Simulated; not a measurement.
Method: DFT PBE, scalar-relativistic, plane waves, PAW. Several structures of Rb3Ag were relaxed, and the powder pattern of one of them was computed from 10° to 70° in 2θ (λ = 1.5406 Å; lines under 1 % are left out).

Cu Kα1 powder pattern (kinematic, no thermal factors).
| 2θ (°) | relative intensity |
| --- | --- |
| 16.32 | 3 |
| 23.16 | 42 |
| 25.94 | 96 |
| 28.46 | 100 |
| 40.69 | 7 |
| 42.43 | 25 |
| 44.12 | 59 |
| 47.34 | 21 |
| 53.34 | 16 |
| 54.77 | 23 |
| 56.17 | 14 |
| 65.44 | 20 |
| 66.70 | 16 |
| 69.19 | 13 |

**Question.** Which structure gives it?
A.

Space group Pm-3n (No. 223). a = 7.675 Å, b = 7.675 Å, c = 7.675 Å, α = 90.00°, β = 90.00°, γ = 90.00°
```tsv
atom	site	symmetry	x	y	z
Rb	6c	-4m.2	0.0000	0.5000	0.2500
Ag	2a	m-3.	0.0000	0.0000	0.0000
```

B.

Space group Fm-3m (No. 225). a = 9.617 Å, b = 9.617 Å, c = 9.617 Å, α = 90.00°, β = 90.00°, γ = 90.00°
```csv
atom,site,symmetry,x,y,z
Rb,4b,m-3m,0.5000,0.0000,0.0000
Rb,8c,-43m,0.2500,0.7500,0.7500
Ag,4a,m-3m,0.0000,0.0000,0.0000
```

C.

Space group P-6m2 (No. 187). a = 5.015 Å, b = 5.015 Å, c = 12.913 Å, α = 90.00°, β = 90.00°, γ = 120.00°
```tsv
atom	site	symmetry	x	y	z
Rb	2i	3m.	0.6667	0.3333	0.8279
Rb	1d	-6m2	0.3333	0.6667	0.5000
Ag	1a	-6m2	0.0000	0.0000	0.0000
```

**Answer.** A. Its strongest line, at 2θ = 28.46°, has d = λ/(2 sin θ) = 3.133 Å and is the (2 1 1) reflection of the conventional Pm-3n cell with a = 7.675 Å. The others have their strongest lines at 26.2° (B); 21.6° (C).

The cells needn't be stable.
